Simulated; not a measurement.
Crystal: CsRe.

```
Cs Re
1.0
     0.00000    3.42230    3.42230
     3.42230    0.00000    3.42230
     3.42230    3.42230    0.00000
Cs Re
1 1
Direct
  0.25000 0.25000 0.25000
  0.50000 0.50000 0.50000
```

The cell was built by a generator and needn't be a form met in nature.

Base run:

* Program: an electronic-structure code
* Functional: PBEsol
* Potentials or basis: built-in PAW
* Cutoff: 420 eV (not typed: the program's choice for these potentials)
* k mesh: 7 × 7 × 7
* Occupations: fermi-dirac, width 0.05 eV
* Spin: no spin polarisation

Its results: band gap on the k mesh none (metal or under the smearing width); pressure -3.7 GPa.

Q: After a change of settings the same cell gave: band gap on the k mesh none (metal or under the smearing width); pressure -0.6 GPa. Which change was it?
A. functional from PBEsol to BLYP
B. functional from PBEsol to r2SCAN; cutoff from 420 eV (not typed: the program's choice for these potentials) to 500 eV (not typed: the program's choice for these potentials)
C. functional from PBEsol to LDA
D. functional from PBEsol to revPBE

A: D.

revPBE binds less tightly than PBEsol, so the same cell stands under more pressure.

Caveats: spin-orbit coupling is left out, which moves the levels of the heavy elements; the PAW data sets come from PBE, with cores solved anew for the run's functional, which leaves a small shift of forces and pressure.

Run times: 7 timed runs behind this (inputs of 2 atoms) took 5.3 to 10 s of wall time each (median 7.4 s), on 2 threads of Arm Neoverse V2. Of these: PBEsol band structure, 5.3 s; BLYP band structure, 5.3 s; PBE band structure, 7.4 s; revPBE band structure, 7.5 s; LDA band structure, 7.6 s; r2SCAN band structure, 10 s. Each time covers all that its run computed. The hosts were shared, and the program was a development build.
